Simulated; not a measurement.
Stepwise reaction of diethylzinc with ammonia, as a gas-phase model of exchange steps in deposition or etching. ΔE in kJ/mol.

Gas-phase electronic energies from the program, PBE0-D4/def2-TZVP geometries. CBS: MP2 limit from def2 TZ/QZ plus the TZ coupled-cluster correction, frozen cores. This one scheme is used for every species. Functionals use def2-TZVPP. B3LYP here is the variant with VWN-RPA as its local correlation; programs differ in this. Scalar relativity is left out up to krypton. Each species was taken in one conformer, which may not be the lowest.

```tsv
step	reaction	PBE-D4	B3LYP-D4	ωB97M-V	CCSD(T)/CBS
1	`C[CH2][Zn][CH2]C` + NH₃ → `C[CH2][Zn][NH2]` + `CC`	-47.8	-52.7	-51.0	-52.5
```

Task: Give the row of step 2, `C[CH2][Zn][NH2]` + NH₃ → `[NH2][Zn][NH2]` + `CC`. (Estimate.)

Result: Computed: 
```tsv
step	reaction	PBE-D4	B3LYP-D4	ωB97M-V	CCSD(T)/CBS
2	`C[CH2][Zn][NH2]` + NH₃ → `[NH2][Zn][NH2]` + `CC`	-38.0	-42.9	-41.3	-43.6
```

Task: By hand: ΔE of the 2 steps together at CCSD(T)/CBS.

Result: (-52.5) + (-43.6) = -96.1 kJ/mol, or -48.0 kJ/mol a step.

In ΔE each step is higher than the one before. All are downhill at CCSD(T)/CBS. PBE-D4 differs from CCSD(T)/CBS by 4.7 to 5.6 kJ/mol a step. Isolated molecules leave out the surface, adducts and barriers. Largest T1 diagnostic: 0.015.

Wall times of runs on species here: PBE0-D4/def2-TZVP vibrational analysis (5 runs), 7.5 s to 2.7 min each. They ran on 2 to 4 threads of AMD EPYC 7R13 or Arm Neoverse V1 (where recorded), plus one NVIDIA H100 GPU for one of the runs. Some shared hosts and GPUs; development build.
